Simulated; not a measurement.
**A Na vacancy and a F vacancy, 4.01 Å apart on the ideal sites in rocksalt NaF, 62 atoms, charge 0**

All numbers come from an electronic-structure code (PAW, plane waves, no spin–orbit coupling) at the single k point (¼, ¼, ¼) without its symmetry partners. The atoms were relaxed with PBEsol in a fixed cell; other functionals are single points on those atoms unless said otherwise. The valence top and gap of the host come from its small cell on a dense mesh, with the band extrema sought between the mesh points, lined up by the mean potential, PBEsol gap 6.20 eV, HSE06 gap 8.50 eV.

Relaxed structure:

```
F Na
1.0
     9.26000    0.00000    0.00000
     0.00000    9.26000    0.00000
     0.00000    0.00000    9.26000
F Na
31 31
Direct
  0.24901 0.00643 0.00676
  0.24766 0.00745 0.49445
  0.24779 0.49418 0.00758
  0.23531 0.49430 0.49452
  0.75090 0.00152 0.00169
  0.75191 0.00243 0.49910
  0.75202 0.49897 0.00247
  0.76550 0.49881 0.49888
  0.00634 0.24931 0.00672
  0.00717 0.24810 0.49443
  0.00120 0.75117 0.00175
  0.00180 0.75233 0.49909
  0.49392 0.24803 0.00761
  0.49374 0.23574 0.49445
  0.49864 0.75231 0.00253
  0.49845 0.76593 0.49885
  0.00613 0.00653 0.24958
  0.00118 0.00143 0.75138
  0.00728 0.49421 0.24826
  0.00176 0.49891 0.75248
  0.49382 0.00758 0.24824
  0.49860 0.00220 0.75249
  0.49383 0.49418 0.23587
  0.49854 0.49869 0.76606
  0.24887 0.24925 0.75036
  0.24891 0.75010 0.24958
  0.24918 0.75070 0.75094
  0.74982 0.24938 0.24939
  0.75048 0.24953 0.75099
  0.75043 0.75078 0.24968
  0.75045 0.75078 0.75093
  0.99938 0.99967 0.99995
  0.99930 0.99970 0.50103
  0.99940 0.50077 0.99990
  0.99998 0.50082 0.50107
  0.50053 0.99968 0.99987
  0.50043 0.00033 0.50099
  0.50062 0.50083 0.00047
  0.25163 0.25174 0.98209
  0.25572 0.25623 0.51747
  0.25116 0.74818 0.99844
  0.25619 0.74233 0.50243
  0.74782 0.25154 0.99835
  0.74190 0.25659 0.50243
  0.74851 0.74877 0.99937
  0.74311 0.74343 0.50117
  0.25135 0.98183 0.25209
  0.25113 0.99813 0.74832
  0.25587 0.51717 0.25644
  0.25625 0.50219 0.74270
  0.74788 0.99816 0.25166
  0.74848 0.99922 0.74897
  0.74194 0.50225 0.25675
  0.74332 0.50101 0.74362
  0.98151 0.25185 0.25206
  0.99787 0.25141 0.74846
  0.99779 0.74800 0.25172
  0.99891 0.74879 0.74895
  0.51684 0.25618 0.25640
  0.50194 0.25656 0.74252
  0.50189 0.74239 0.25668
  0.50074 0.74340 0.74358
```

Chemical potentials μ are those of reference phases of the elements at zero temperature by the same functional (the usual solids, diamond for C, grey Sn, and the molecules H2, N2, O2, F2, Cl2, Br2 and S8).

| functional | E(defect) − E(host) − Σ nμ + q·E_VBM (eV) | monopole (eV) | alignment (eV) | formation energy at E_F = VBM (eV) | moment (μB) | wall time, shared host |
| --- | --- | --- | --- | --- | --- | --- |
| PBEsol | 7.44 | 0.00 | 0.00 | 7.44 | 0 (no spin) | 28 s on 7 threads of Neoverse-V2 (relaxation) |
| HSE06 | 7.69 | 0.00 | 0.00 | 7.69 | 0 (no spin) | 3.8 min on 7 threads of Neoverse-V2 |

HSE06 one-electron levels near the gap (the ten most localised at most), from the host's valence top:

| level (eV) | spin | filling | atoms sharing it | element of the atom with most weight |
| --- | --- | --- | --- | --- |
| -0.03 | both | 2.00 | 9.3 | F |
| -0.03 | both | 2.00 | 9.4 | F |
| 0.01 | both | 2.00 | 6.3 | F |
| 0.01 | both | 2.00 | 6.4 | F |
| 0.04 | both | 2.00 | 6.1 | F |
| 0.11 | both | 2.00 | 7.2 | F |
| 0.12 | both | 2.00 | 6.8 | F |
| 0.12 | both | 2.00 | 6.9 | F |
| 0.24 | both | 2.00 | 4.1 | F |
| 0.24 | both | 2.00 | 4.1 | F |

All elements are taken at their own reference at once; growth conditions shift these energies, within the limits that competing phases set.

One k point and a cell of this size can leave errors of several tenths of an eV in such numbers.
